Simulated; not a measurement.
## CoO, relaxation

The command:

```bash
dft run input.yaml --threads 2 --pin off --max-ram 4096MiB --backend cpu --events-out ev --progress --plain --runs-dir out
```

input.yaml:

```yaml
crystal:
  lattice:
    - [0.0, 2.14098607, 2.14098607]
    - [2.14098607, 0.0, 2.14098607]
    - [2.14098607, 2.14098607, 0.0]
  atoms:
    - { symbol: Co, position: [0.0, 0.0, 0.0], spin: 3.0 }
    - { symbol: O, position: [0.5, 0.5, 0.5] }
  symmetry: { detect: false, time_reversal: true }
kpoints:
  mp_grid: { grid: [9, 9, 9], shift: [0, 0, 0] }
magnetization:
  spin_polarized: true
scf:
  occupations: { method: gaussian, width: 0.0793 }
  lower_state_search: "off"
hamiltonian:
  pseudopotentials: { kind: paw }
  xc: pbe
  hubbard:
    projectors: all-electron-ortho-atomic
    sites: [{ species: Co, l: d, u_eff: 3.48 }]
basis:
  ecutwfc: 420
  fft_grid_basis: typed
relax:
  max_steps: 40
  cell: { p_target: 0.0 }
  f_tol: 0.03
output:
  forces: true
  stress: true
  eigenvalues: true
  bader: true
  populations: true
  elf: true
  write_potential: true
  volumetric_format: npy
  dos:
    e_range: [-12, 8]
    de: 0.05
    projected: { site_lists: { Co: [Co], O: [O] } }
  write_density: true
checkpoint:
  read: saved_state
```

Origin of the cell: a known structure type with other elements, at an estimated volume, so it need not be a known compound.

The saved state is a converged single point of the same cell, with its larger moments on Co1 up.

The program first moved the atoms by about 0.01 Å at random, to leave a saddle point that the symmetry would hold.

Steps («new basis» is an SCF on plane waves selected anew at the same cell):

| step | ΔF (meV/atom) | max force component (eV/Å) | P (GPa) | volume (Å³) | SCF iterations | step was |
| --- | --- | --- | --- | --- | --- | --- |
| 1 | 0.0 | 0.086 | 5.79 | 19.63 | 6 | accepted |
| 2 | -4.3 | 0.067 | 2.32 | 19.98 | 7 | accepted |
| 3 | -4.8 | 0.043 | 0.06 | 20.23 | 7 | accepted |
| 4 | -5.0 | 0.001 | 0.01 | 20.23 | 5 | accepted |
| 5 | -6.5 | 0.001 | 0.25 | 20.23 | 12 | new basis |
| 6 | -6.5 | 0.000 | 0.02 | 20.26 | 4 | accepted |
| 7 | -6.5 | 0.000 | 0.02 | 20.26 | 8 | new basis |

Before:

Space group Fm-3m (No. 225); the run's cell has a = 3.028 Å, b = 3.028 Å, c = 3.028 Å, α = 60.00°, β = 60.00°, γ = 60.00°. Shortest distances: Co–O 2.14 Å, Co–Co 3.03 Å, O–O 3.03 Å.

The relaxed structure.

Space group R-3m (No. 166); the run's cell has a = 3.075 Å, b = 3.045 Å, c = 3.075 Å, α = 59.68°, β = 60.00°, γ = 59.68°. Shortest distances: Co–O 2.16 Å, O–O 3.05 Å, Co–Co 3.05 Å.

```
CELL_PARAMETERS angstrom
-0.00002 2.17420 2.17407
2.15341 0.02064 2.15341
2.17399 2.17413 0.00006
ATOMIC_POSITIONS crystal
Co 0.99982 0.00073 0.99995
O 0.49984 0.50065 0.49997
```

| Property | Result |
| --- | --- |
| Free energy lowered by | 6.5 meV/atom |
| Volume change | 3.22 % |
| Final pressure | 0.02 GPa |
| Relaxation steps listed | 7 |
| Site moments at the end (small spheres, which read low) | Co1 +2.6 μB |
| Total moment | 3.00 μB |

Caveats: the displaced walk ended near the symmetry of the start; the magnetic state was chosen at the start cell and may not be the lowest after relaxing; the program displaced the start to leave a saddle point.

The run took 110 s on 2 threads of Intel(R) Xeon(R) Platinum 8488C (Sapphire Rapids), on a shared host, peak memory 0.66 GiB, from a saved density.
